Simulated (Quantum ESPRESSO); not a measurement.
Runs of Quantum ESPRESSO 7.5 on CuO. The structure is cubic, space group F-43m (No. 216). Conventional cell: a = 4.655 Å, b = 4.655 Å, c = 4.655 Å, α = 90.00°, β = 90.00°, γ = 90.00°. Cu (site symmetry -43m) is surrounded by 4 O at 2.02 Å. Around O (site symmetry -43m) lie 4 Cu at 2.02 Å. Measurements of this composition are mostly on another form, of space group No. 15.

```csv
level,U,mixing beta,gap on the mesh (eV),pressure (GPa)
PBE+U,Cu d U = 4 eV,0.3,none,-8.4
PBE,-,0.5,none,(b)
PBE+U,Cu d U = 5 eV,0.3,none,(a)
PBE+U,Cu d U = 2 eV,0.3,none,-9.2
PBE+U,Cu d U = 1 eV,0.3,none,-9.6
```

Alike in all rows: task projected density of states; potentials or basis SSSP 1.3 efficiency PBE; no spin polarisation; cell as given; k mesh 10 × 10 × 10; cutoff (eV) 748; smearing fermi-dirac 0.05 eV.

**Question.** Fill in the values left out.

**Answer.** (a) -8.0; (b) -9.8.

Caveats: an odd number of electrons without spin polarisation forces a metal; a magnetic or distorted state may lie lower; the run has no spin polarisation; U without spin polarisation on a metal has little footing (some runs); semilocal functionals often make such compounds metallic where correlation or magnetic order opens a gap, which also shifts bond lengths (some runs).

A gap of «none» marks a metal or a gap under the smearing width.

Timing: 5 timed runs behind this (inputs of 2 atoms) took 50 to 59 s of wall time each (median 57 s), on one thread of Intel Xeon Platinum 8259CL (Skylake/Cascade Lake). The hosts were shared with other jobs.
